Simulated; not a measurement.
## Relaxing an invented Ti5Ge3 structure

Theory: DFT PBE, scalar-relativistic, plane waves, PAW. Cutoff 420 eV, Gaussian smearing, Γ-centred meshes. Cell and atoms relax first on a coarse mesh, the cell is then made exact in the group found at 0.06 to 0.08 Å, and last on a converged mesh; the steps can't lower the symmetry of their start. No spin polarisation.

The guess for Ti5Ge3 was proposed by analogy with related compounds (I4/mcm, No. 140). Its size is a guess.

```cif
data_structure
_symmetry_space_group_name_H-M 'I4/mcm'
_symmetry_Int_Tables_number 140
_cell_length_a 6.4700
_cell_length_b 6.4700
_cell_length_c 11.7700
_cell_angle_alpha 90.000
_cell_angle_beta 90.000
_cell_angle_gamma 90.000
_cell_volume 492.70
loop_
_atom_site_label
_atom_site_type_symbol
_atom_site_symmetry_multiplicity
_atom_site_Wyckoff_symbol
_atom_site_fract_x
_atom_site_fract_y
_atom_site_fract_z
_atom_site_occupancy
Ti1 Ti 4 c 0.50000 0.50000 0.00000 1
Ti2 Ti 16 l 0.83400 0.66600 0.35000 1
Ge1 Ge 8 h 0.37500 0.87500 0.00000 1
Ge2 Ge 4 a 0.50000 0.50000 0.25000 1
```

Energies over the elements count from the elements' standard structures at the same level, with no fitted energy shifts.

**Question.** Describe the relaxed structure.

**Answer.** The symmetry stays I4/mcm (No. 140). The volume per atom grows by 5.3 %, from 15.4 to 16.2 Å³. The shortest distance goes from 2.29 Å (Ge–Ge) to 2.59 Å (Ti–Ge). Conventional cell: a = 6.684 Å, c = 11.614 Å. Ti on a site of symmetry 4/m is surrounded by 4 Ge at 2.59 Å, 2 Ge at 2.90 Å and 8 Ti at 3.08 Å; Ti on a site of symmetry m has 5 Ge at 2.61–2.75 Å, 1 Ti at 2.81 Å and 5 Ti at 3.02–3.09 Å; Ge on a site of symmetry m2m is surrounded by 8 Ti at 2.59–2.68 Å and 1 Ge at 2.62 Å; Ge on a site of symmetry 422 is surrounded by 10 Ti at 2.75–2.90 Å.

```cif
data_structure
_symmetry_space_group_name_H-M 'P 1'
_symmetry_Int_Tables_number 1
_cell_length_a 7.4874
_cell_length_b 7.4874
_cell_length_c 7.4874
_cell_angle_alpha 126.981
_cell_angle_beta 126.981
_cell_angle_gamma 78.281
_cell_volume 259.44
loop_
_atom_site_label
_atom_site_type_symbol
_atom_site_fract_x
_atom_site_fract_y
_atom_site_fract_z
_atom_site_occupancy
Ti1 Ti 0.50000 0.50000 0.00000 1
Ti2 Ti 0.00000 0.00000 0.00000 1
Ti3 Ti 0.00563 0.18637 0.50000 1
Ti4 Ti 0.18637 0.68637 0.18074 1
Ti5 Ti 0.99437 0.81363 0.50000 1
Ti6 Ti 0.81363 0.31363 0.81926 1
Ti7 Ti 0.50563 0.00563 0.81926 1
Ti8 Ti 0.31363 0.49437 0.50000 1
Ti9 Ti 0.68637 0.50563 0.50000 1
Ti10 Ti 0.49437 0.99437 0.18074 1
Ge1 Ge 0.86136 0.36136 0.22271 1
Ge2 Ge 0.13864 0.63864 0.77729 1
Ge3 Ge 0.36136 0.13864 0.50000 1
Ge4 Ge 0.63864 0.86136 0.50000 1
Ge5 Ge 0.75000 0.75000 0.00000 1
Ge6 Ge 0.25000 0.25000 0.00000 1
```

**Question.** Give its energy and gap.

**Answer.**

| Item | Value |
| --- | --- |
| Energy over the elements | −0.63 eV/atom |
| Gap on the 8×8×8 mesh of the 16-atom cell | 0 eV (a metal) |

The last run used Gaussian smearing of 0.10 eV. A structure relaxed within its symmetry needn't be a true minimum. Another cell of the same search, in P6_3/mcm, lies 67 meV/atom lower, so this cell isn't the stable form at this level.

Wall time of the runs with 16 atoms in the input, where recorded: PBE single point, 62 s; PBE cell relaxation (3 runs), 73 s to 4.4 min each. They ran on one thread of Intel Xeon 6975P-C (Granite Rapids). Launch command: `dft run input.yaml --threads 1 --pin off --max-ram 2560MiB --backend cpu --events-out ev --progress --plain --runs-dir out`. The times give a sense of scale, and aren't a controlled comparison. The hosts were shared, so the times are rough. The program was a development build.
